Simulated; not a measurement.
The calculation used DFT PBE, scalar-relativistic, plane waves, PAW. Cutoff 420 eV, Γ-centred meshes of about 0.25 Å⁻¹ or finer for metals and 0.3 Å⁻¹ for insulators (2π included), Gaussian smearing. No spin polarisation.

Relaxed forms of SiB₅C:

Cell 1.

Space group C2/m (No. 12). a = 8.554 Å, b = 6.110 Å, c = 5.271 Å, α = 90.00°, β = 115.83°, γ = 90.00°
```csv
atom,site,symmetry,x,y,z
Si,4i,m,0.8971,0.5000,0.5886
B,8j,1,0.6687,0.6543,0.9841
B,4i,m,0.5135,0.5000,0.6754
B,8j,1,0.9454,0.7716,0.8143
C,4i,m,0.6776,0.5000,0.2675
```

Cell 2.

Space group C2/m (No. 12). a = 9.082 Å, b = 5.721 Å, c = 5.951 Å, α = 90.00°, β = 124.63°, γ = 90.00°
| atom | site | symmetry | x | y | z |
| --- | --- | --- | --- | --- | --- |
| Si | 4i | m | 0.9977 | 0.0000 | 0.6825 |
| B | 8j | 1 | 0.1806 | 0.8303 | 0.0279 |
| B | 4i | m | 0.7255 | 0.5000 | 0.3220 |
| B | 8j | 1 | 0.9285 | 0.2740 | 0.8175 |
| C | 4i | m | 0.8651 | 0.5000 | 0.6389 |

**Question.** Order them by Kohn–Sham gap, widest first, and say which is lowest in energy.

**Answer.** Gaps on the mesh: 2.47 eV for cell 1, none for cell 2. Lowest in energy is cell 1; cell 2 lies 139 meV/atom higher. The lowest form also has the widest gap. Counting B or Si atoms around C (for each partner element, those within 1.25 times its shortest distance or 1.15 times the sum of covalent radii, where it is the nearest in units of that sum or under 1.3): cell 1 (C2/m, 8.9 Å³/atom) has C 6 and Si–Si pairs (shortest 2.32 Å) and B–B bonds in all directions (shortest 1.76 Å); cell 2 (C2/m, 9.1 Å³/atom) has C 3 and Si–Si pairs (shortest 2.20 Å) and B–B nets (shortest 1.74 Å).

Gaps are read on each cell's k mesh and can be smaller between its points; Kohn–Sham gaps at this level usually fall short of measured ones, and a small gap can close altogether. Trial moments fell under 0.15 μB along the way in C2/m; another start might hold them. With atoms moved at random, cell 1 came back. Cell 2 had no clear such test and can be a saddle point. Some candidate types were left out of the draw beforehand, so a known form may be missing.

Wall-clock times, where recorded: PBE single point (2 runs, 14 atoms), 54 to 59 s each on one thread; PBE cell relaxation (2 runs, 14 atoms), 60 s to 5 min each on one thread; PBE phonon run, 9.2 min on 3 threads. They ran on Intel Xeon at 2.5 GHz (Skylake/Cascade Lake). Launch command of the longest: `dft run input.yaml --threads 3 --pin off --max-ram 7680MiB --backend cpu --events-out ev --progress --plain --runs-dir out`. This isn't a like-for-like benchmark. The hosts were shared with other jobs. The program was a development build.
